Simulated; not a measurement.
Input and output of a single-point calculation on GaP (CsCl type) (a PAW code, r2SCAN). Cell and atoms come from a relaxation with r2SCAN.

```yaml
crystal:
  lattice:
    - [3.1864352332, 0.0, 0.0]
    - [0.0, 3.1864352332, 0.0]
    - [0.0, 0.0, 3.1864352332]
  atoms:
    - { symbol: Ga, position: [0.0, 0.0, 0.0] }
    - { symbol: P, position: [0.5, 0.5, 0.5] }
kpoints:
  mp_grid: { grid: [8, 8, 8] }
  band_path:
    path:
      - [0.0, 0.0, 0.0]
      - [0.0, 0.5, 0.0]
      - [0.5, 0.5, 0.0]
      - [0.5, 0.5, 0.5]
      - [0.0, 0.125, -0.5]
      - [0.5, 0.5, 0.4]
    npoints: 1
hamiltonian:
  xc: r2scan
scf:
  occupations: { method: fermi_dirac, width: 0.02 }
  n_extra_bands: 4
output:
  forces: true
  stress: true
  eigenvalues: true
  write_density: true
  write_potential: true
  elf: true
  volumetric_format: npy
```

In the abridged output below, numbers in square brackets stand for lines, or ends of lines, that were taken out.
```
scf.n_extra_bands = 4 over 9 filled bands (N_el = 18.0): the run solves 13 bands
Functional definition: r2SCAN
Crystal: 2 atoms, lattice volume = 32.353 Å³
Basis set: ecut = 500 eV, 799 PW (Γ)
Symmetry: 48 space group operations
Space group: Pm-3m (ITA 221)
k-points: 35 of 512
SCF converged after 7 iterations
Free energy (F): -4548.527693 eV
Internal energy: -4548.525746 eV  (E = F + TS)
E sigma→0 (E₀):  -4548.526719 eV
Entropy (-TS):   -0.001947 eV (-0.974 meV/atom)
[1]
--- Stress (GPa, compression-positive) ---
[2]
--- Band table (eV; the first three rows and the last of 35) ---
[3]
```

The rows of the band table are 0: (0, 0, 0) = Γ, 1: (0, 0, 1/8), 2: (0, 0, 1/4), 34: (-1/2, -1/2, -1/2) = R.

Q: Fill in the blanks. They hold the Fermi energy and the band table, the stress.

A:
```
[1]
Fermi energy:    10.578636 eV
[2]
       -0.015969       0.000000       0.000000
        0.000000      -0.015969       0.000000
        0.000000       0.000000      -0.015969
  P = ⅓ Tr σ = -0.0160 GPa (-0.160 kbar)
[3]
  k-point 0: bands = […, -4.8572, -4.8572, -4.1185, 9.5847, 9.5847, 9.5847, 9.8608, 15.1950, 15.1950, 22.0240]
  k-point 1: bands = […, -4.8669, -4.8561, -3.8977, 7.2498, 9.7956, 9.7956, 11.2106, 15.3909, 16.6515, 20.6786]
  k-point 2: bands = […, -4.8901, -4.8535, -3.2486, 4.6300, 10.3961, 10.3961, 12.1544, 15.9598, 18.1245, 18.4716]
  k-point 34: bands = […, -4.7831, -4.7831, 2.2688, 7.3938, 7.3938, 7.3938, 9.1446, 9.7037, 9.7037, 9.7037]
```
Only the leading digits can be foreseen; the rest is this run's record.

r2SCAN gives no gap: the lowest nominally empty band dips 3.86 eV below the top of the last filled one (its bottom at R–M (0.20 of the way from R), the top at X–M (0.25 of the way from X)), so the cell is a metal or semimetal at this level. The gap is the least over the mesh and the extra points. The mean stress is close to zero (-0.02 GPa).

Command: `dft run input.yaml --threads 2 --pin off --max-ram 2211MiB --backend cpu --events-out ev --progress --plain --runs-dir out`.

Values at 0 K without nuclear motion; spin polarisation is off, and the phase may be a hypothetical one.

Timing: 4 timed runs behind this (inputs of 2 atoms) took 0.73 to 4.1 s of wall time each, on 2 threads (processor not recorded). Of these: r2SCAN single point, 1.3 s; r2SCAN relaxation, 4.1 s. Each time covers all that its run computed. The program was a development build.
